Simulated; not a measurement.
**ThN (PtS-type structure)**

Computed with an electronic-structure code (plane waves, PAW, 420 eV cutoff): LDA, scalar-relativistic, no spin polarisation, 8×8×6 k-mesh, Gaussian smearing of 0.05 eV. The datasets are the program's generated set soft_2.

```
Th N
1.0
     3.69388    0.00000    0.00000
     0.00000    3.69388    0.00000
     0.00000    0.00000    5.92079
Th N
2 2
Direct
  0.00000 0.50000 0.00000
  0.50000 0.00000 0.50000
  0.00000 0.00000 0.25000
  0.00000 0.00000 0.75000
```

The start was a prototype's sites filled with these elements. The Crystallography Open Database lists the compound in space group Fm-3m (rock salt), so this is a trial structure.

The cell above was scaled in volume, and shape and atoms were relaxed at each volume within its symmetry. Energies are counted from the cell above.

The cell is relaxed to zero pressure at this level.

| V (Å³/atom) | ΔE (meV/atom) | P from the stress (GPa) |
| --- | --- | --- |
| 19.389 | 14.91 | 6.16 |
| 19.793 | 3.53 | 2.90 |
| 20.197 | 0.00 | -0.06 |
| 20.601 | 3.62 | -2.76 |
| 21.005 | 13.73 | -5.19 |

Question: Do the energies and the pressures agree? Compare −ΔE/ΔV between neighbouring points (1 meV/Å³ = 0.1602 GPa) with the mean of their pressures.

Answer: 
```
interval (Å³/atom)  −ΔE/ΔV (GPa)  mean P (GPa)
    19.39 to 19.79           4.5           4.5
    19.79 to 20.20           1.4           1.4
    20.20 to 20.60          -1.4          -1.4
    20.60 to 21.00          -4.0          -4.0
```
They differ by 0.03 GPa at most.

Question: What do the two routes give for V0, B0 and B0′?

Answer: A third-order Birch–Murnaghan fit of the energies: V0 = 20.19 Å³/atom, B0 = 142 GPa, B0′ = 3.7. A polynomial of P in ln V, with B = −dP/d ln V at P = 0: V0 = 20.19 Å³/atom, B0 = 142 GPa, B0′ = 3.9.

B0·V0 = 141.7 GPa × 20.19 Å³ = 17.86 eV/atom sets the scale: near the minimum ΔE ≈ ½ B0 V0 x², with x = V/V0 − 1, and a pressure of 1.4 GPa squeezes the volume by about 1 %. At the ends of the curve: x = −4.0 % predicts 14.0 meV/atom and the run gives 14.9; x = +4.0 % predicts 14.6 meV/atom and the run gives 13.7. The lopsidedness is anharmonic: atoms resist being pushed together more than being pulled apart.

For elements this heavy, spin–orbit coupling would shift levels and gaps; it isn't included here. The run is a metal.

Wall time of the runs with 4 atoms in the input, where recorded: LDA fixed-volume relaxation (4 runs), 6.6 to 15 s each; LDA single point, 14 s. They ran on 4 threads of Arm Neoverse N1. Launch command: `dft run input.yaml --threads 4 --pin off --max-ram 4096MiB --backend cpu --events-out ev --progress --plain --runs-dir out`. The times give a sense of scale, and aren't a controlled comparison. The hosts were shared, and the program was a development build.
